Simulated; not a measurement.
# Al4Cl polymorphs, one row open

Level of theory: DFT PBE, scalar-relativistic, plane waves, PAW. Settings: cutoff 420 eV, Γ-centred meshes spaced at most about 0.3 Å⁻¹, and about 0.25 Å⁻¹ or finer for metals (2π included), Gaussian smearing. No spin polarisation.

All energies are static (0 K, no zero-point motion). Rows are sorted by volume; energies count from the lowest form computed. Coordination counts Al atoms around Cl (those within 1.25 times the shortest such distance or 1.15 times the sum of covalent radii, 1.27 where that leaves under three; a plus sign parts nearer from farther groups; the shortest distance is added where it exceeds 1.18 times the sum of covalent radii).

| row | form | source | atoms | coordination | V (Å³/atom) | gap on mesh (eV) | ΔE (meV/atom) |
| --- | --- | --- | --- | --- | --- | --- | --- |
| 1 | I4/mmm | invented | 5 | Cl 8+8 from 3.1 Å | 20.4 | 0 | 0 |
| 2 | P-43m | invented | 5 | Cl 4 | 21.1 | 0 | 331 |
| 3 | P6/mmm | invented | 5 | Cl 12 from 3.2 Å | 22.6 | 0 | 179 |
| 4 | Pm-3m | invented | 5 | Cl 6 | 23.4 | 0 | ? |
| 5 | Im-3m | invented | 5 | Cl 8 from 2.7 Å | 24.2 | 0 | 484 |
| 6 | Pm-3m | invented | 5 | Cl 12+8 from 3.6 Å | 26.2 | 0 | 357 |

The cell of row 4:

```cif
data_structure
_symmetry_space_group_name_H-M 'Pm-3m'
_symmetry_Int_Tables_number 221
_cell_length_a 4.8908
_cell_length_b 4.8908
_cell_length_c 4.8908
_cell_angle_alpha 90.000
_cell_angle_beta 90.000
_cell_angle_gamma 90.000
_cell_volume 116.99
loop_
_atom_site_label
_atom_site_type_symbol
_atom_site_symmetry_multiplicity
_atom_site_Wyckoff_symbol
_atom_site_fract_x
_atom_site_fract_y
_atom_site_fract_z
_atom_site_occupancy
Al1 Al 1 a 0.00000 0.00000 0.00000 1
Al2 Al 3 c 0.50000 0.50000 0.00000 1
Cl1 Cl 1 b 0.50000 0.50000 0.50000 1
```

**Question.** Estimate the missing energy, and say where the row ranks.

**Answer.** 0.63 eV/atom, which puts it above row 5, the highest in the table. Counting Al atoms around Cl, row 4 has Cl 6 and the lowest form (row 1) has Cl 8+8 from 3.1 Å.

An observed structure of this formula, if there is one, may be missing.

Cells relaxed within their symmetry can be saddle points. Some structure types and database cells were kept out of the candidates from the start, so a known form may be missing.

Row 4 is an expanded fcc aluminium lattice with chlorine in the octahedral hole at the cell centre. With an edge of 4.8908 Å, its Al–Al contacts are much longer than in elemental aluminium, while the Al–Cl contacts are still slightly stretched for a normal bond. The high energy of 0.63 eV/atom therefore probably reflects lost metallic cohesion that six Al–Cl contacts do not repay. Row 1, the densest form, instead holds chlorine in a roomy cage, which suggests that keeping the aluminium network intact matters more than short Al–Cl bonds. Density alone does not set the order, however: row 2 is denser than row 3 but lies higher, and row 6 is the most open yet lies below row 5.

The zero gaps follow from electron counting, since one formula unit per cell has an odd number of valence electrons and must leave a band partly filled without spin polarisation. The ranking does not show that even row 1 would survive disproportionation into aluminium and aluminium trichloride, the usual fate of aluminium subchlorides.
